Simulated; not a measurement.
An input:

```yaml
crystal:
  lattice:
    - [2.3461820869, 0.0, 0.0]
    - [0.0, 2.3461820869, 0.0]
    - [0.0, 0.0, 2.3461820869]
  atoms:
    - { symbol: Fe, position: [0.0, 0.0, 0.0], spin: 2.926 }
hamiltonian:
  xc: r2scan
  pseudopotentials:
    kind: paw
    paw:
      Fe: "pseudopotentials/Fe.paw"
basis:
  ecutwfc: 500
  fft_grid_basis: typed
kpoints:
  mp_grid: { grid: [15, 15, 15], shift: [0, 0, 0] }
magnetization:
  spin_polarized: true
scf:
  occupations: { method: fermi_dirac, width: 0.05 }
  lower_state_search: "off"
output:
  stress: true
  write_density: true
  write_potential: true
  elf: true
  volumetric_format: npy
```

Output

```
Engine: dft, x86_64-unknown-linux-gnu
Pseudopotentials: kind: paw
Pseudopotential: Fe, paw, valence charge 16, recommended cutoff 500 eV (meta_gga) 
Functional definition: r2SCAN
  parameter k0 = 0.174
  parameter k1 = 0.065
  parameter a1 = 4.9479
  exchange = r2scan_x(k0 = k0, k1 = k1, a1 = a1)
  correlation = r2scan_c
Crystal: 1 atoms, lattice volume = 12.915 Å³
Basis set: ecut = 500 eV, 341 PW (Γ), exchange–correlation on 72×72×72 points (64 copies of the dense FFT grid, shifted against one another)
Bands: 14, of which v1, the nominal top of the filled ones, is band 8 counted from 1 (7 counted from 0)
Symmetry: 48 space group operations
Space group: Pm-3m (ITA 221), of the structure as read, at distance tolerance 2.3e-5 Å
Magnetic group: BNS 221.92 (UNI 1594), of the structure as read, at distance tolerance 2.3e-5 Å
k-points: 120 of 3375
Non-local potential: Fe, projectors of the file, l = 0: 3, l = 1: 2, l = 2: 3, l = 3: 1
PAW form: soft (Blöchl's): semilocal exchange-correlation on the pseudo side does not see the compensation charge
PAW frozen core: Fe, regenerated for the run's functional (the file was generated under x = pbe(κ = 0.804, μ = 0.2195149727645171), c = pbe(β = 0.06672455060314922))
PAW one-centre angular grid: Fe, 590 points (default); XC on 160 Gauss nodes
Initial density: superposition of atomic densities (chi_scale 0.1, normalization cell)
Starting moments: Σ|m| = 2.926 μB on 1 of 1 site
Initial wavefunctions: pseudopotential atomic-orbital guess
Functional: x = r2scan, c = r2scan; τ floored in thin density (d = 2e-4 eV/Å³)
iter 1 solved again at ethr=1.88e-4 eV; its pass at ethr=3.10e-3 eV (dr2=3.01e-2 eV) is discarded
SCF iter   1: F=-4484.962163 eV  HF=-4484.729833 eV  |F-HF|=2.32e-1  |Δ(HF+E_count)|=         —  Δρ=4.39e-2 (↑3.25e-2 ↓4.39e-2)  dr2=3.01e-2  dr2_τ=7.71e-3  dr2_m=1.53e-1  M=2.830 μB ∫|m|=2.878 μB  β_m=1.20  ethr=1.88e-4  ⟨swp⟩=1.0  Hψ=23850  notcnv=0
Mixer restart at iter 1: flushing history
spin-set hold released at iteration 1 (the charge has settled, or the pull on large starting moments outlasts its swing): the magnetisation degrees of freedom join the quasi-Newton model from the next iteration; the mixer history was flushed
SCF iter   2: F=-4485.043915 eV  HF=-4484.891569 eV  |F-HF|=1.52e-1  |Δ(HF+E_count)|=   1.62e-1  Δρ=1.63e-2 (↑1.09e-2 ↓1.63e-2)  dr2=2.27e-2  dr2_τ=5.68e-4  dr2_m=1.94e-3  M=2.754 μB ∫|m|=2.875 μB  β_m=1.20  ethr=1.88e-4  ⟨swp⟩=2.9  Hψ=8638  notcnv=0  κ⁻¹=1.0e0(r=1)
SCF iter   3: F=-4485.061429 eV  HF=-4484.973550 eV  |F-HF|=8.79e-2  |Δ(HF+E_count)|=   8.20e-2  Δρ=1.14e-2 (↑9.27e-3 ↓1.14e-2)  dr2=1.25e-2  dr2_τ=1.38e-4  dr2_m=2.11e-4  M=2.742 μB ∫|m|=2.876 μB  β_m=1.20  ethr=1.42e-4  ⟨swp⟩=2.5  Hψ=7227  notcnv=0  defer=39  κ⁻¹=3.3e-2(r=2)
SCF iter   4: F=-4485.073498 eV  HF=-4485.040800 eV  |F-HF|=3.27e-2  |Δ(HF+E_count)|=   6.72e-2  Δρ=6.29e-3 (↑5.68e-3 ↓6.29e-3)  dr2=4.23e-3  dr2_τ=3.38e-5  dr2_m=2.12e-5  M=2.735 μB ∫|m|=2.876 μB  β_m=1.20  ethr=7.80e-5  ⟨swp⟩=2.1  Hψ=7752  notcnv=0  defer=57  κ⁻¹=1.6e-2(r=3)
SCF iter   5: F=-4485.080615 eV  HF=-4485.079162 eV  |F-HF|=1.45e-3  |Δ(HF+E_count)|=   3.84e-2  Δρ=1.86e-3 (↑1.15e-3 ↓1.86e-3)  dr2=2.51e-4  dr2_τ=6.70e-6  dr2_m=3.46e-5  M=2.723 μB ∫|m|=2.871 μB  β_m=1.20  ethr=2.64e-5  ⟨swp⟩=2.3  Hψ=7750  notcnv=0  defer=75  κ⁻¹=1.2e-3(r=4)
SCF iter   6: F=-4485.081108 eV  HF=-4485.080415 eV  |F-HF|=6.93e-4  |Δ(HF+E_count)|=   1.25e-3  Δρ=1.23e-3 (↑6.98e-4 ↓1.23e-3)  dr2=8.37e-5  dr2_τ=3.26e-6  dr2_m=3.99e-5  M=2.717 μB ∫|m|=2.865 μB  β_m=1.20  ethr=1.57e-6  ⟨swp⟩=2.0  Hψ=6859  notcnv=0  defer=75  κ⁻¹=1.0e-4(r=5)
SCF iter   7: F=-4485.081502 eV  HF=-4485.081027 eV  |F-HF|=4.75e-4  |Δ(HF+E_count)|=   6.12e-4  Δρ=5.27e-4 (↑5.27e-4 ↓5.03e-4)  dr2=4.76e-6  dr2_τ=7.53e-7  dr2_m=2.85e-5  M=2.703 μB ∫|m|=2.850 μB  β_m=1.20  ethr=5.23e-7  ⟨swp⟩=2.0  Hψ=5846  notcnv=0  defer=76  κ⁻¹=1.7e-5(r=6)
SCF iter   8: F=-4485.081650 eV  HF=-4485.081340 eV  |F-HF|=3.10e-4  |Δ(HF+E_count)|=   3.13e-4  Δρ=4.35e-4 (↑4.35e-4 ↓3.46e-4)  dr2=1.68e-6  dr2_τ=2.89e-7  dr2_m=1.74e-5  M=2.694 μB ∫|m|=2.842 μB  β_m=1.20  ethr=2.97e-8  ⟨swp⟩=2.0  Hψ=5436  notcnv=0  defer=78  κ⁻¹=3.2e-6(r=7)
SCF iter   9: F=-4485.081746 eV  HF=-4485.081534 eV  |F-HF|=2.12e-4  |Δ(HF+E_count)|=   1.95e-4  Δρ=3.82e-4 (↑3.82e-4 ↓3.22e-4)  dr2=8.84e-7  dr2_τ=2.19e-7  dr2_m=1.43e-5  M=2.686 μB ∫|m|=2.834 μB  β_m=1.20  ethr=1.05e-8  ⟨swp⟩=2.1  Hψ=5080  notcnv=0  defer=78  κ⁻¹=4.1e-7(r=8)
SCF iter  10: F=-4485.081964 eV  HF=-4485.081924 eV  |F-HF|=3.96e-5  |Δ(HF+E_count)|=   3.90e-4  Δρ=2.90e-4 (↑2.42e-4 ↓2.90e-4)  dr2=4.56e-7  dr2_τ=1.44e-7  dr2_m=8.27e-6  M=2.662 μB ∫|m|=2.811 μB  β_m=1.20  ethr=5.53e-9  ⟨swp⟩=3.9  Hψ=7084  notcnv=0  defer=78  κ⁻¹=1.5e-6(r=8)
SCF iter  11: F=-4485.082048 eV  HF=-4485.082034 eV  |F-HF|=1.42e-5  |Δ(HF+E_count)|=   1.10e-4  Δρ=1.46e-4 (↑8.06e-5 ↓1.46e-4)  dr2=3.20e-6  dr2_τ=5.69e-8  dr2_m=3.09e-7  M=2.632 μB ∫|m|=2.782 μB  β_m=1.20  ethr=2.85e-9  ⟨swp⟩=3.1  Hψ=7603  notcnv=0  defer=78  κ⁻¹=2.4e-6(r=8)
SCF iter  12: F=-4485.082023 eV  HF=-4485.081998 eV  |F-HF|=2.48e-5  |Δ(HF+E_count)|=   3.54e-5  Δρ=4.85e-5 (↑3.30e-5 ↓4.85e-5)  dr2=1.16e-7  dr2_τ=2.40e-8  dr2_m=1.36e-7  M=2.649 μB ∫|m|=2.798 μB  β_m=1.20  ethr=2.85e-9  ⟨swp⟩=3.7  Hψ=7155  notcnv=0  defer=78  κ⁻¹=4.1e-6(r=8)
SCF iter  13: F=-4485.082030 eV  HF=-4485.082015 eV  |F-HF|=1.52e-5  |Δ(HF+E_count)|=   1.65e-5  Δρ=5.46e-5 (↑5.46e-5 ↓3.84e-5)  dr2=5.32e-8  dr2_τ=4.42e-9  dr2_m=2.40e-7  M=2.647 μB ∫|m|=2.796 μB  β_m=1.20  ethr=6.25e-10  ⟨swp⟩=10.5  Hψ=22515  notcnv=0  κ⁻¹=1.3e-4(r=8)
SCF iter  14: F=-4485.082047 eV  HF=-4485.082045 eV  |F-HF|=2.02e-6  |Δ(HF+E_count)|=   3.02e-5  Δρ=9.05e-6 (↑9.05e-6 ↓6.65e-6)  dr2=7.64e-9  dr2_τ=9.13e-10  dr2_m=3.44e-9  M=2.638 μB ∫|m|=2.788 μB  β_m=1.20  ethr=3.33e-10  ⟨swp⟩=10.3  Hψ=24964  notcnv=0  κ⁻¹=3.3e-5(r=8)
SCF iter  15: F=-4485.082049 eV  HF=-4485.082049 eV  |F-HF|=5.89e-8  |Δ(HF+E_count)|=   4.06e-6  Δρ=8.79e-6 (↑8.79e-6 ↓4.42e-6)  dr2=3.90e-9  dr2_τ=1.43e-10  dr2_m=3.69e-9  M=2.634 μB ∫|m|=2.784 μB  ethr=4.78e-11  ⟨swp⟩=9.6  Hψ=22114  notcnv=0
SCF 1 converged in 15 iterations: F = -4485.082049 eV  dr2 = 3.90e-9
this state was not tested for a lower state beside it, because the mixer in use, unlike msr1, does not test its closes by its own steps (another_mixer; see scf.mixing.algorithm and scf.lower_state_search)
SCF converged after 15 iterations
Magnetization: 2.6343 μB (9.3171 up, 6.6829 down)
Absolute magnetization: 2.7843 μB (∫|ρ↑−ρ↓|, with the PAW one-centre terms)
Spin contamination: 0.0696 ħ² per cell (⟨S²⟩ above its minimum at these occupations)
Per-site moments (μB) at R_I (Å): [(2.6569743100229983, 0.96780011084625)]
Free energy (F): -4485.082049 eV
Harris-Foulkes:  -4485.082049 eV  (|F-HF|=5.89e-8)
Internal energy: -4485.071595 eV  (E = F + TS)
E sigma→0 (E₀):  -4485.076822 eV
Entropy (-TS):   -0.010454 eV (-10.454 meV/atom)
Fermi energy:    16.033116 eV
--- Per-component energies (eV) ---
  E_band       = -272.706460
  E_kinetic    = 350.429329
  E_local      = -2308.160246  (includes V_loc(G=0)·N_el)
  E_nonlocal   = 225.802374
  E_hartree    = 970.034679
  E_xc         = -112.294716
  E_vxc        = -166.969812  (∫ρ·V_xc dr)
  E_paw        = -1381.620191  (= ΣΔE_a)
  E_vpaw       = -326.083183  (= ΣTr[D̂ρ^β])
  E_aug_tail   = 0.000264  (compensation charges beyond the density's cutoff)
  E_vtau       = 12.202266  (kinetic-family band-sum trace: ∫τ·v_τ [+ j·A + Jᵃ·Aᵃ] dr)
  E_ewald      = -2228.973612
  E_core_change = -0.289475  (= ΣΔE_core)
  E_smearing   = -0.010454  (= −TS)
  E_closure    = -0.000000  (closes the sum)
  Σ components = -4485.082049   (vs F -4485.082049, Δ=0.00e0)
--- Stress (GPa, compression-positive) ---
        7.107272       0.000000       0.000000
        0.000000       7.107272       0.000000
        0.000000       0.000000       7.107272
  P = ⅓ Tr σ = 7.1073 GPa (71.073 kbar)
--- Band table (eV; the first three rows and the last of 240) ---
  k-point 0 ↑: bands = ["-76.0377", "-40.4902", "-40.4902", "-40.4902", "7.6954", "11.4928", "11.4928", "14.8095", "14.8095", "14.8095", "35.5836", "35.5836", "35.5836", "39.5748"]
  k-point 1 ↑: bands = ["-76.0350", "-40.5101", "-40.4885", "-40.4885", "7.8335", "11.5144", "11.5691", "14.7495", "14.7495", "14.8143", "33.9700", "35.7716", "35.7716", "39.5699"]
  k-point 2 ↑: bands = ["-76.0276", "-40.5663", "-40.4837", "-40.4837", "8.2361", "11.5757", "11.7942", "14.5826", "14.5826", "14.8280", "31.2632", "36.3222", "36.3222", "39.5552"]
  k-point 119 ↓: bands = ["-71.7499", "-36.8229", "-36.8221", "-36.8221", "14.7380", "14.8324", "14.8324", "19.2899", "19.2899", "28.2366", "28.8812", "29.4212", "29.4212", "34.7626"]
```

Command:

```sh
dft run input.yaml --threads 1 --pin off --max-ram 3584MiB --backend cpu --events-out ev --progress --plain --runs-dir out
```

On 1 thread of Intel(R) Xeon(R) Platinum 8259CL CPU @ 2.50GHz (Skylake/Cascade Lake) (shared host) this took about 20 s of wall time and 19 s of CPU time.
